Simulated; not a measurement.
A relaxed cell of MoWSe4 is given with its symmetry left out. The cell was found from a structure generator's guess, not taken from experiment.

All numbers below come from an electronic-structure code, DFT PBE, scalar-relativistic, plane waves, PAW. Cutoff 420 eV, Γ-centred mesh, Gaussian smearing, no spin polarisation.

```
CELL_PARAMETERS angstrom
3.32127 0.00000 0.00000
0.00000 8.15503 0.00000
0.00000 0.00000 5.75391
ATOMIC_POSITIONS crystal
Mo 0.50000 0.00000 0.50090
W 0.00000 0.00000 0.99901
Se 0.00000 0.20519 0.66660
Se 0.50000 0.20504 0.16678
Se 0.00000 0.79482 0.66660
Se 0.50000 0.79496 0.16678
```

Formation energies are uncorrected and refer to the elements' standard structures at the same level.

**Question.** What space group does it have?

**Answer.** Pmm2 (No. 25). Conventional cell: a = 3.321 Å, b = 8.155 Å, c = 5.754 Å. Around Mo lie 6 Se at 2.54–2.55 Å, 4 W at 3.31–3.33 Å and 2 Mo at 3.32 Å; around W lie 6 Se at 2.54–2.55 Å, 4 Mo at 3.31–3.33 Å and 2 W at 3.32 Å; around Se on its first site lie 1 W at 2.54 Å and 2 Mo at 2.54 Å; around Se on its second site lie 2 W at 2.55 Å and 1 Mo at 2.55 Å.

**Question.** How far does it lie from the elements in energy?

**Answer.** −0.623 eV/atom. It lies below the elements, which doesn't yet make it stable against other compounds or structures.

**Question.** Is it a metal?

**Answer.** No, the gap on the 8×4×6 mesh is 1.52 eV.

The last run used an 8×4×6 mesh (in the run's order of axes) for its 6-atom cell and Gaussian smearing of 0.02 eV. Weakly bound directions are ill-defined at this level, which has no dispersion term. Spin–orbit coupling, which can matter for W, is left out. Kohn–Sham gaps at this level usually fall short of measured ones. The reference form of Se is held partly by dispersion forces, which this level lacks. Symmetry constrained the relaxation, so the result can be a saddle point.

Wall-clock times with 6 atoms in the input, where recorded: PBE single point, 2.5 s; PBE cell relaxation, 14 s. They ran on 4 threads of Intel Xeon 6975P-C (Granite Rapids). Launch command: `dft run input.yaml --threads 4 --pin off --max-ram 8192MiB --backend cpu --events-out ev --progress --plain --runs-dir out`. Each time covers all that its run computed. The hosts were shared, so the times are rough. The program was a development build.
